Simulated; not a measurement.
**CdO: relaxed-ion elastic tensor**

Level of theory: DFT PBE, scalar-relativistic, plane waves, PAW. Plane waves to 420 eV; Γ-centred k mesh 12×12×6; Fermi-Dirac smearing of 0.15 eV. No spin polarisation.

The cell, relaxed at this level:
```
CELL_PARAMETERS angstrom
3.31845 0.00000 0.00000
-1.65923 2.87386 0.00000
0.00000 0.00000 8.58006
ATOMIC_POSITIONS crystal
Cd 0.66667 0.33333 0.83101
Cd 0.66667 0.33333 0.16899
Cd 0.33333 0.66667 0.50000
O 0.00000 0.00000 0.66920
O 0.33333 0.66667 0.00000
O 0.00000 0.00000 0.33080
```

The structure comes from a generated guess, relaxed at this level; another structure or a mixture of phases may lie lower. In a metal, frequencies and elastic constants depend on the k mesh and the smearing, soft modes and shear constants most. A semilocal functional can close a gap that the real compound has.

**Question.** Give the relaxed-ion elastic constants (GPa, Voigt order xx yy zz yz xz xy, on the Cartesian axes of the cell above).

**Answer.**
C11 = 179.3, C12 = 90.0, C13 = 82.7, C22 = 179.3, C23 = 82.7, C33 = 234.4, C44 = 12.9, C55 = 12.9, C66 = 44.6 GPa; the others vanish.

**Question.** Is the crystal stable against homogeneous strain?

**Answer.** Too close to call: the least eigenvalue is 12.9 GPa, within what the k mesh leaves open in a metal.

Timing: the PBE elastic-constant run behind this (6 atoms in its input) needed 17 min on 4 threads of Arm Neoverse V1, with a peak memory of 1.4 GiB. Launch command: `dft run input.yaml --threads 4 --pin off --max-ram 8192MiB --backend cpu --events-out ev --progress --plain --runs-dir out`. The host was shared, and the program was a development build.
